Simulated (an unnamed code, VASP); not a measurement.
**Two plane-wave programs on Ni**

```
CELL_PARAMETERS angstrom
2.56607 0.00000 0.00000
-1.28304 2.22228 0.00000
0.00000 0.00000 8.40751
ATOMIC_POSITIONS crystal
Ni 0.00000 0.00000 0.00000
Ni 0.00000 0.00000 0.50000
Ni 0.33333 0.66667 0.25000
Ni 0.66667 0.33333 0.75000
```

Alike in both runs: task single point; functional revPBE; k mesh 16 × 16 × 5; occupations fermi-dirac, width 0.1 eV; no spin polarisation.

|  | VASP | unnamed code |
| --- | --- | --- |
| version | VASP 6.6.1 | unnamed code |
| potentials or method | VASP PAW PBE potentials, release 64 (Ni) | plane waves (420 eV) with PAW, scalar-relativistic |
| plane-wave cutoff (eV) | 520 | 420 |
| valence electrons in the cell | 40 | 72 |

```csv
,VASP,unnamed code,unnamed code less VASP
pressure (GPa),-11.4,-11.8,-0.41
largest component of the traceless stress (GPa),0.05,0.02,-0.029
```

The two sets of potentials don't hold the same shells in valence.

Caveats: the PAW data sets were made with another functional, which shifts forces and pressure a little (VASP); the run has no spin polarisation. Spin polarisation is off, so any magnetic state and its effect on volume and gap are missing.

How long it took:

|  | VASP | unnamed code |
| --- | --- | --- |
| wall time | not given | 5.9 s |
| run on | 1 core | 2 threads |
| processor | Intel Xeon Platinum 8488C (Sapphire Rapids) | Arm Neoverse V2 |
| launch command | `mpirun -np 1 vasp_std > vasp.out` | not recorded |

Each time is that of a single run on a host shared with other jobs, which can slow it. A time includes anything else that the run computed. The unnamed code was a development build. These times show the scale of the cost.
